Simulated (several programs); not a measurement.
What each method gives for K₂Se (antifluorite)

K₂Se (antifluorite), relaxed with r2SCAN in the unnamed code, was computed with several methods. The symmetry is Fm-3m (No. 225, cubic); a = 7.681 Å in the conventional setting, 37.76 Å³ an atom. Se has 8 K at 3.33 Å; K has 4 Se at 3.33 Å. No spin polarisation and no zero-point or thermal motion.

```
Se K
1.0
     0.00000    3.84050    3.84050
     3.84050    0.00000    3.84050
     3.84050    3.84050    0.00000
Se K
1 2
Direct
  0.00000 0.00000 0.00000
  0.25000 0.25000 0.25000
  0.75000 0.75000 0.75000
```

Gaps and times are for a single point on this cell; volume and bulk modulus come from each method's own relaxation or energy curve at fixed shape. Times are rough, from shared hosts (Intel Xeon Platinum 8488C). A dagger marks a closed or tiny gap in a crystal that DFT finds insulating: a failure of the method or a wrong SCF state. A star marks a curve whose lowest point is an end point. PM6 (MOPAC), PM7 (MOPAC), GFN1-xTB (tblite), GFN2-xTB (tblite) treat a cluster of cells at its zone centre, which samples few k points: where these miss a band edge, the gap comes out too large for that reason alone. Gaps from k meshes are read at a limited set of points (mesh, symmetry points, PBE's band edges), so each method's own least gap may be somewhat smaller. xTB and the PM methods were fitted mostly to molecules, and can miss a solid's gap by electronvolts. Minimal bases can be far off for gaps. Times of the plane-wave ladder aren't listed, since it ran on unlike processors and cards. G0W0 is at finite bands, cutoff and mesh. d marks a direct gap, i an indirect one (no mark: not told apart), a dash a value that wasn't computed or didn't pass its checks.

```tsv
method	kind	gap (eV)	own volume (Å³/atom)	bulk modulus (GPa)	atoms computed	processor time
light PBE (260 eV and a coarse mesh)	light plane-wave	2.12 i	–	–	3	0.74 s
PBE	semilocal	2.15 i	38.70	16	3	–
PM7 (MOPAC)	semi-empirical	7.72	–	–	cluster	–
PM6 (MOPAC)	semi-empirical	5.80	–	–	cluster	–
r2SCAN	semilocal	2.54 i	37.76	18	3	–
GFN1-xTB (tblite)	tight binding	0.00†	33.33*	14*	cluster	–
GFN2-xTB (tblite)	tight binding	1.75	–	–	cluster	–
PBE/SZV (CP2K)	small basis	0.83 i	41.23*	16*	3	–
PBE/single zeta (GPAW)	small basis	1.55 d	–	–	3	–
PBE/DZVP (CP2K)	small basis	2.21 i	39.08	16	3	–
G0W0@r2SCAN (140 eV screening cutoff)	many-body	3.90	–	–	3	–
G0W0@PBE (210 eV screening cutoff)	many-body	3.72	–	–	3	–
```

Against r2SCAN (2.54 eV) and with closed or daggered gaps left aside, the nearest gap at the points sampled is that of PBE/DZVP (CP2K) (-0.33 eV) and the farthest that of PM7 (MOPAC) (+5.18 eV). r2SCAN is only a yardstick of convenience: semilocal gaps usually lie below measured ones, which GLLB-SC and hybrids aim to mend.

Volumes against r2SCAN's: PBE +2.5 %, PBE/DZVP (CP2K) +3.5 %.

Runs without a result: GLLB-SC (GPAW) (single point).

The runs are scalar-relativistic, without spin-orbit coupling.
